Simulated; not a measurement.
The cell is a free-standing chair-type functionalised monolayer of CSnClCl; cell and atoms were relaxed with r2SCAN. In-plane lattice: a = 3.661 Å, b = 3.661 Å, γ = 120.0°; thickness between the outer nuclei 4.78 Å. Around C lie 1 Cl at 1.82 Å and 3 Sn at 2.21 Å; around Sn lie 3 C at 2.21 Å and 1 Cl at 2.31 Å; around Cl lie 1 C at 1.82 Å; around Cl lie 1 Sn at 2.31 Å.

```
C Sn Cl
1.0
     3.66124    0.00000    0.00000
    -1.83062    3.17073    0.00000
     0.00000    0.00000   33.25213
C Sn Cl
1 1 2
Direct
  0.33333 0.66667 0.30985
  0.66667 0.33333 0.29034
  0.33333 0.66667 0.36460
  0.66667 0.33333 0.22079
```
The sheet repeats along a and b alone.

3 runs of a PAW code on this cell differ in the functional (and in the settings that go with it). Levels are in eV from each run's valence top; v1 is the last filled band, c1 the first empty one.

Run A, mean stress -0.5 N/m (compression positive):

| point | v2 | v1 | c1 | c2 |
| --- | --- | --- | --- | --- |
| Γ | 0.00 | 0.00 | 1.87 | 3.57 |
| M | -2.01 | -0.95 | 3.19 | 5.06 |
| K | -2.36 | -2.10 | 5.14 | 5.25 |

Run B, mean stress -1.9 N/m (compression positive):

| point | v2 | v1 | c1 | c2 |
| --- | --- | --- | --- | --- |
| Γ | 0.00 | 0.00 | 0.91 | 2.41 |
| M | -1.68 | -0.81 | 2.16 | 3.82 |
| K | -2.16 | -1.87 | 3.91 | 3.94 |

Run C, mean stress +1.3 N/m (compression positive):

| point | v2 | v1 | c1 | c2 |
| --- | --- | --- | --- | --- |
| Γ | 0.00 | 0.00 | 1.02 | 2.55 |
| M | -1.71 | -0.82 | 2.30 | 3.95 |
| K | -2.14 | -1.86 | 3.99 | 4.08 |

Problem. Match the runs to LDA, PBE, r2SCANh.

Solution. A is r2SCANh, B is LDA, C is PBE. In order of the gap: LDA 0.91, PBE 1.02, r2SCANh 1.87 eV.

(Calculated; spin-unpolarised; the phase may be known or hypothetical.)

Spin-orbit coupling is left out, which matters wherever the heavy atoms make up the band edges.

The stress of a hybrid is loosely converged in these runs.

The meshes of the hybrids are coarse, so their gaps aren't converged to the digits shown.

Wall time of the runs with 4 atoms in the input: LDA single point, 10 s; PBE band structure, 15 s; PBE relaxation, 52 s; r2SCAN relaxation, 74 s; r2SCANh single point, 5.5 min. They ran on 4 threads of Arm Neoverse N1. Launch command: `dft run input.yaml --threads 4 --pin off --max-ram 5529MiB --backend cpu --events-out ev --progress --plain --runs-dir out`. Each time covers all that its run computed. The hosts were shared, and the program was a development build.
